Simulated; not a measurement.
Levels of theory for CaClI (Janus 2H monolayer)

All numbers come from a PAW code. No magnetic order. The prototype was imposed, so other structures may be more stable.

A free-standing Janus 2H monolayer of CaClI, relaxed with r2SCAN. The sheet's in-plane cell has a = 4.145 Å, b = 4.145 Å (γ = 120.0°), and its outermost atoms lie 3.54 Å apart along the normal. Around Ca lie 3 Cl at 2.82 Å and 3 I at 3.14 Å; around Cl lie 3 Ca at 2.82 Å; around I lie 3 Ca at 3.14 Å.

```
Ca Cl I
1.0
     4.14526    0.00000    0.00000
    -2.07263    3.58990    0.00000
     0.00000    0.00000   31.21177
Ca Cl I
1 1 1
Direct
  0.33333 0.66667 0.29411
  0.66667 0.33333 0.34216
  0.66667 0.33333 0.22878
```
Periodic in the plane only; c spans the vacuum.

Relaxed lattice by functional, symmetry kept:

| functional | k mesh | a (Å) | thickness (Å) |
| --- | --- | --- | --- |
| PBE | 12×12×1 | 4.163 | 3.55 |
| r2SCAN | 6×6×1 | 4.145 | 3.54 |
| PBEsol | 6×6×1 | 4.083 | 3.51 |
| LDA | 6×6×1 | 4.009 | 3.48 |

Band edges at fixed r2SCAN geometry:
```json
{"level": "LDA", "k mesh": "12×12×1", "gap (eV)": "2.87", "kind": "indirect", "edges": "Γ → M", "least direct gap (eV)": "3.46"}
{"level": "PBE", "k mesh": "12×12×1", "gap (eV)": "3.06", "kind": "indirect", "edges": "Γ → M", "least direct gap (eV)": "3.64"}
{"level": "PBE+SOC", "k mesh": "12×12×1", "gap (eV)": "2.74", "kind": "indirect", "edges": "Γ → M", "least direct gap (eV)": "3.40"}
{"level": "r2SCAN", "k mesh": "12×12×1", "gap (eV)": "3.42", "kind": "indirect", "edges": "Γ → M", "least direct gap (eV)": "4.02"}
{"level": "HSE06", "k mesh": "6×6×1", "gap (eV)": "4.06", "kind": "indirect", "edges": "Γ → M", "least direct gap (eV)": "4.60"}
{"level": "PBE0", "k mesh": "6×6×1", "gap (eV)": "4.77", "kind": "indirect", "edges": "Γ → M", "least direct gap (eV)": "5.29"}
```
PBE: smearing of 0.02 eV; the others have fixed occupations.
Wave cutoffs: 420 eV, 500 eV (r2SCAN).

With HSE06 the valence top lies at Γ and the conduction bottom at M, 4.06 eV higher; the smallest vertical gap, at Γ, is 4.60 eV. Spin-orbit coupling changes the PBE gap by -0.33 eV, to 2.74 eV.

r2SCAN covers 36 % of the step from PBE to HSE06, while HSE06 needs about 13 times r2SCAN's rough cost (on a coarser mesh). Spin-orbit coupling moves the least or the direct gap by up to 0.33 eV, so it has to be included where a tenth of an eV counts. All these functionals give a gap of the same kind, indirect.

Only the levels marked +SOC include spin-orbit coupling.

The meshes of the hybrids are coarse, so their gaps aren't converged to the digits shown.

Run times: 10 timed runs behind this (inputs of 3 atoms) took 12 s to 6.8 min of wall time each (median 46 s), on 4 threads of Intel Xeon at 2.5 GHz (Skylake/Cascade Lake). Of these: LDA single point, 12 s; LDA relaxation, 24 s; PBEsol relaxation, 26 s; PBE relaxation, 68 s; r2SCAN relaxation, 69 s; HSE06 single point, 6.8 min. Launch command: `dft run input.yaml --threads 4 --pin off --max-ram 5529MiB --backend cpu --events-out ev --progress --plain --runs-dir out`. Each time covers all that its run computed. The hosts were shared with other jobs. The program was a development build.
